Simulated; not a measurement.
Computed with an electronic-structure code, DFT PBE, scalar-relativistic, plane waves, PAW. Settings: cutoff 420 eV, Γ-centred meshes spaced at most about 0.3 Å⁻¹, and about 0.25 Å⁻¹ or finer for metals (2π included), Gaussian smearing. No spin polarisation in the final relaxations.

These are static total energies at zero pressure.

Compare these two cells of InGaN2, each relaxed at this level.

A. Space group R3m (No. 160), trigonal, a = 3.392 Å, c = 16.730 Å. Around In lie 4 N at 2.13–2.19 Å; Ga is surrounded by 4 N at 1.94–2.05 Å; around N on its first site lie 1 Ga at 1.94 Å and 3 In at 2.13 Å; N on its second site has 3 Ga at 2.05 Å and 1 In at 2.19 Å.

B. Space group P4/mmm (No. 123), tetragonal, a = 3.204 Å, c = 4.518 Å. In is surrounded by 6 N at 2.26–2.27 Å; around Ga lie 6 N at 2.26–2.27 Å; around N on its first site lie 2 Ga at 2.26 Å and 4 In at 2.27 Å; around N on its second site lie 2 In at 2.26 Å and 4 Ga at 2.27 Å.

**Question.** Which is lower in energy, and by how much?

**Answer.** A is lower, by 0.38 eV/atom. A has In and Ga ordered on zinc blende sites, space group R3m (No. 160), 13.9 Å³/atom and a gap of 0.11 eV on its mesh; B has In and Ga ordered on rock salt sites, space group P4/mmm (No. 123), 11.6 Å³/atom and no gap. Counting N atoms around Ga and In (those within 1.25 times the shortest such distance or 1.15 times the sum of covalent radii), A has In 4, Ga 4 and B has In 6, Ga 6. The lower one is the more open, so pressure narrows the difference. Both come from invented guesses. A third cell relaxed alike, in P-4m2, lies 26 meV/atom below the lower of the two.

Kohn–Sham gaps at this level usually fall short of measured ones. The zero gap of P4/mmm may come from the functional, which often closes small gaps. With atoms moved at random, R3m came back. Other cells relaxed within their symmetry can be saddle points.

The preference for R3m over P4/mmm fits the usual behaviour of the group 13 nitrides, where polar covalent bonding through s and p orbitals favours tetrahedral coordination. Sixfold coordination packs the atoms more densely but spreads the bonding over longer, weaker contacts. Ga pays most for this: its bonds to N lengthen from 1.94–2.05 Å to 2.26–2.27 Å, while those of In change much less. The rock salt cell gives both cations nearly the same bond length despite their different sizes, which probably adds to its energy.

Size mismatch also leaves its mark on R3m. Cation layers sharing one in-plane lattice constant stretch the three Ga–N bonds at 2.05 Å, while the single one at 1.94 Å stays short. The lower P-4m2 cell may relieve this strain through a different cation order, and its existence rules out R3m as the ground state. The comparison supports a preference for the tetrahedral network over the rock salt one, but doesn't show that an ordered compound resists separation into GaN and InN.

Timing: 3 of the runs behind this (PBE cell relaxation; inputs of 4 atoms) took 71 to 93 s of wall time each, on one thread of Arm Neoverse V1. Launch command: `dft run input.yaml --threads 1 --pin off --max-ram 2560MiB --backend cpu --events-out ev --progress --plain --runs-dir out`. The hosts were shared, so the times are rough. The program was a development build.
